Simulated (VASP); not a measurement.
The system is EuCl2.

```
CELL_PARAMETERS angstrom
0.00000 3.57117 3.57117
3.57117 0.00000 3.57117
3.57117 3.57117 0.00000
ATOMIC_POSITIONS crystal
Eu 0.00000 0.00000 0.00000
Cl 0.25000 0.25000 0.25000
Cl 0.75000 0.75000 0.75000
```

The cell comes from a database or a generator and needn't be the stable form of this composition.

Base run:

| Property | Result |
| --- | --- |
| Program | VASP 6.6.1 |
| Functional | LDA |
| Potentials or basis | VASP PAW PBE potentials, release 64 (Eu, Cl) |
| Cutoff | 520 eV |
| k mesh | 5 × 5 × 5 |
| Occupations | gaussian, width 0.05 eV |
| Spin | collinear spin, ferromagnetic start |
| Starting moments | [7.0, 0.0, 0.0] μB |
| Hubbard terms | Eu f U = 3 eV |

Its results: pressure -5.4 GPa; site moments Eu +6.75; Cl -0.02 μB.

Question: The run is repeated on the same cell with these changes: further incar settings from ALGO = Normal; EDIFF = 1e-06; NBANDS = 26 to ALGO = Normal; EDIFF = 1e-07; fixed moment from none to 4 μB. What comes out?

Answer: Pressure -7.3 GPa; site moments Eu +4.28; Cl -0.03 μB.

Caveats: the PAW data sets were made with another functional, which shifts forces and pressure a little; a cell with one magnetic atom can't hold antiferromagnetic order, which such compounds often take; the moment is held away from its start (some runs); the total moment is fixed, so each spin has its own Fermi level (some runs).

Run times: of two timed runs behind this (LDA+U single point; inputs of 3 atoms), the shorter needed 82 s of wall time and the longer 84 s, on one MPI rank of Intel Xeon Platinum 8259CL (Skylake/Cascade Lake). Launch command: `mpirun -np 1 vasp_std > vasp.out`. The hosts were shared with other jobs, which can slow a run.
